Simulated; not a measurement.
Relaxed free-standing sheet of InAs (a trial structure of the honeycomb type):

```
In As
1.0
     4.33544    0.00000    0.00000
    -2.16772    3.75460    0.00000
     0.00000    0.00000   28.00000
In As
1 1
Direct
  0.33333 0.66667 0.51194
  0.66667 0.33333 0.48806
```

Method: DFT PBE+D3(BJ), scalar-relativistic, plane waves, PAW. Cutoff 420 eV; k points 12×12×1 on the computed 2-atom cell (Γ-centred); Gaussian smearing, width 0.01 eV; no spin polarisation. The sheet is isolated along c (Coulomb cut-off).

(1) What do its bands look like near the Fermi level?

## Answers

(1) Path Γ–M–K–Γ, 16 steps a segment, one row in 4; levels in eV from the Fermi level, bands counted among those of the PAW valence electrons:

| k (1/Å) | point | band 12 | band 13 | band 14 | band 15 | band 16 | band 17 |
| --- | --- | --- | --- | --- | --- | --- | --- |
| 0.000 | Γ | -2.71 | -0.43 | -0.43 | 0.43 | 2.76 | 4.26 |
| 0.209 |  | -2.89 | -1.38 | -0.67 | 1.41 | 2.92 | 4.25 |
| 0.418 |  | -3.87 | -1.56 | -1.14 | 1.83 | 2.86 | 4.46 |
| 0.627 |  | -4.97 | -1.52 | -1.17 | 1.54 | 2.50 | 4.87 |
| 0.837 | M | -5.43 | -1.67 | -0.89 | 1.28 | 2.31 | 5.34 |
| 0.958 |  | -5.43 | -1.95 | -0.80 | 1.35 | 2.63 | 5.34 |
| 1.078 |  | -5.41 | -2.46 | -0.67 | 1.40 | 3.47 | 5.23 |
| 1.199 |  | -5.42 | -2.86 | -0.54 | 1.38 | 4.44 | 5.03 |
| 1.320 | K | -5.44 | -3.00 | -0.47 | 1.35 | 4.66 | 5.31 |
| 1.561 |  | -5.16 | -2.57 | -0.81 | 1.63 | 4.37 | 4.72 |
| 1.803 |  | -4.17 | -1.66 | -1.40 | 2.07 | 3.54 | 4.08 |
| 2.044 |  | -2.98 | -1.47 | -0.78 | 1.58 | 2.98 | 4.15 |
| 2.286 | Γ | -2.71 | -0.43 | -0.43 | 0.43 | 2.76 | 4.26 |

Band gap: 0.86 eV.

Cost: 1 run of about 1.6 core-minutes, on Arm Neoverse V2 (shared hosts).